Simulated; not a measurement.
What a trial cell of Si₂C relaxes into

All numbers below come from DFT PBE, scalar-relativistic, plane waves, PAW. Cutoff 420 eV, Γ-centred k mesh, Gaussian smearing, no spin polarisation in the final step.

The start puts Si₂C on the CaC2 structure type (I4/mmm, No. 139), with C in place of Ca, Si in place of C, at a guessed volume.

```
CELL_PARAMETERS angstrom
-1.81672 1.81672 2.97961
1.81672 -1.81672 2.97961
1.81672 1.81672 -2.97961
ATOMIC_POSITIONS crystal
Si 0.59300 0.59300 0.00000
Si 0.40700 0.40700 0.00000
C 0.00000 0.00000 0.00000
```

Cell and atoms relax at zero pressure; the relaxation can't lower the symmetry of the start. After a coarse first stage the cell is made exact in the group found at 0.06 Å.

Formation energies are uncorrected and refer to the elements' standard structures at the same level.

**Question.** Which crystal results?

**Answer.** It keeps I4/mmm (No. 139), but not the shape of the type it started on. Conventional cell: a = 3.759 Å, c = 6.053 Å. Around Si lie 1 C at 1.78 Å; C is coordinated by 2 Si at 1.78 Å.

```cif
data_structure
_symmetry_space_group_name_H-M 'I4/mmm'
_symmetry_Int_Tables_number 139
_cell_length_a 3.7586
_cell_length_b 3.7586
_cell_length_c 6.0528
_cell_angle_alpha 90.000
_cell_angle_beta 90.000
_cell_angle_gamma 90.000
_cell_volume 85.51
loop_
_atom_site_label
_atom_site_type_symbol
_atom_site_symmetry_multiplicity
_atom_site_Wyckoff_symbol
_atom_site_fract_x
_atom_site_fract_y
_atom_site_fract_z
_atom_site_occupancy
Si1 Si 4 e 0.50000 0.50000 0.20579 1
C1 C 2 a 0.00000 0.00000 0.00000 1
```

**Question.** What are its volume, energy, density and gap?

**Answer.** The volume per atom is 14.25 Å³ and the density is 2.65 g/cm³. The energy over the elements is 1.25 eV/atom and the gap on the 18×18×18 mesh is 0 eV (a metal).

The final run used a 18×18×18 mesh on its 3-atom cell and 0.10 eV smearing. The k mesh leaves about 4 meV/atom of noise in metals. A later test with randomly moved atoms lowered the energy by 907 meV/atom on a coarse mesh, so it isn't stable against such moves and is likely a saddle point held by symmetry.

Timing: 8 of the runs behind this (inputs of 2 to 6 atoms) took 1.4 s to 4 min of wall time each (median 11 s), on one thread of Arm Neoverse V2 (where recorded). For example: PBE single point (2 runs), 3.2 to 3.4 s each; PBE cell relaxation (4 runs), 18 s to 4 min each. Launch command of the longest: `dft run input.yaml --threads 1 --pin off --max-ram 2560MiB --backend cpu --events-out ev --progress --plain --runs-dir out`. This isn't a like-for-like benchmark. Some hosts were shared, so the times are rough. The program was a development build.
